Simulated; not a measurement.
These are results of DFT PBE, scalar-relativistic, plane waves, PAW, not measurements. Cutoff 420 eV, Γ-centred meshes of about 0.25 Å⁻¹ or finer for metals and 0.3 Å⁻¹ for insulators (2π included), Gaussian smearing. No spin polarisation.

Temperature and zero-point effects are left out.

Two forms of Sn₂Ge₃ were relaxed alike.

A.

```yaml
crystal:
  lattice:
    - [4.23137, 0.00000, 0.00000]
    - [0.00000, 4.23137, 0.00000]
    - [0.00000, 0.00000, 7.17119]
  atoms:
    - { symbol: Sn, position: [0.00000, 0.50000, 0.58607] }
    - { symbol: Sn, position: [0.50000, 0.00000, 0.58607] }
    - { symbol: Ge, position: [0.00000, 0.50000, 0.98383] }
    - { symbol: Ge, position: [0.50000, 0.00000, 0.98383] }
    - { symbol: Ge, position: [0.00000, 0.00000, 0.21941] }
```

B.

```yaml
crystal:
  lattice:
    - [4.00558, 0.00000, 0.00000]
    - [-2.00279, 3.46893, 0.00000]
    - [0.00000, 0.00000, 17.77770]
  atoms:
    - { symbol: Sn, position: [0.33333, 0.66667, 0.34801] }
    - { symbol: Sn, position: [0.66667, 0.33333, 0.65199] }
    - { symbol: Sn, position: [0.66667, 0.33333, 0.84801] }
    - { symbol: Sn, position: [0.33333, 0.66667, 0.15199] }
    - { symbol: Ge, position: [0.33333, 0.66667, 0.53532] }
    - { symbol: Ge, position: [0.66667, 0.33333, 0.46468] }
    - { symbol: Ge, position: [0.66667, 0.33333, 0.03532] }
    - { symbol: Ge, position: [0.33333, 0.66667, 0.96468] }
    - { symbol: Ge, position: [0.33333, 0.66667, 0.75000] }
    - { symbol: Ge, position: [0.66667, 0.33333, 0.25000] }
```

**Question.** Which form is favoured at zero pressure, and by what margin per atom?

**Answer.** B is lower, by 41 meV/atom. A has space group P4mm (No. 99), 25.7 Å³/atom and no gap on its mesh; B has space group P6_3/mmc (No. 194), 24.7 Å³/atom and no gap. Counting Ge atoms around Sn (those within 1.25 times the shortest such distance or 1.15 times the sum of covalent radii; a plus sign parts nearer from farther groups), A has Sn 1+2 and B has Sn 7. The denser one is the lower, and pressure would at first widen the difference. Even the lower one lies +0.21 eV/atom against the reference forms of the elements (uncorrected), so neither is stable at this level. In A, around Sn lie 1 Ge at 2.85 Å, 4 Sn at 2.99 Å and 2 Ge at 3.37 Å; around Ge on a site of symmetry 2mm lie 2 Ge at 2.71 Å, 1 Sn at 2.85 Å and 4 Ge at 2.99 Å; Ge on a site of symmetry 4mm is surrounded by 4 Ge at 2.71 Å and 4 Sn at 3.37 Å. In B, around Sn lie 3 Ge at 2.90 Å, 3 Ge at 3.11 Å, 1 Ge at 3.33 Å and 1 Sn at 3.48 Å; Ge on a site of symmetry 3m is surrounded by 3 Ge at 2.63 Å, 3 Sn at 3.11 Å and 1 Sn at 3.33 Å; Ge on a site of symmetry -6m2 is surrounded by 6 Sn at 2.90 Å. Both come from trial cells of a structure search, whose lowest cell (tetradymite type, R-3m, 23.7 Å³/atom) lies 46 meV/atom below the lower of the two.

Cells relaxed within their symmetry can be saddle points. Some candidate types were left out of the draw beforehand, so a known form may be missing.

Time and hardware: 3 of the runs behind this (PBE cell relaxation; inputs of 5 to 10 atoms) took 74 s to 3.5 min of wall time each, on one thread of Intel Xeon 6975P-C (Granite Rapids). Launch command: `dft run input.yaml --threads 1 --pin off --max-ram 2560MiB --backend cpu --events-out ev --progress --plain --runs-dir out`. The hosts were shared, and the program was a development build.
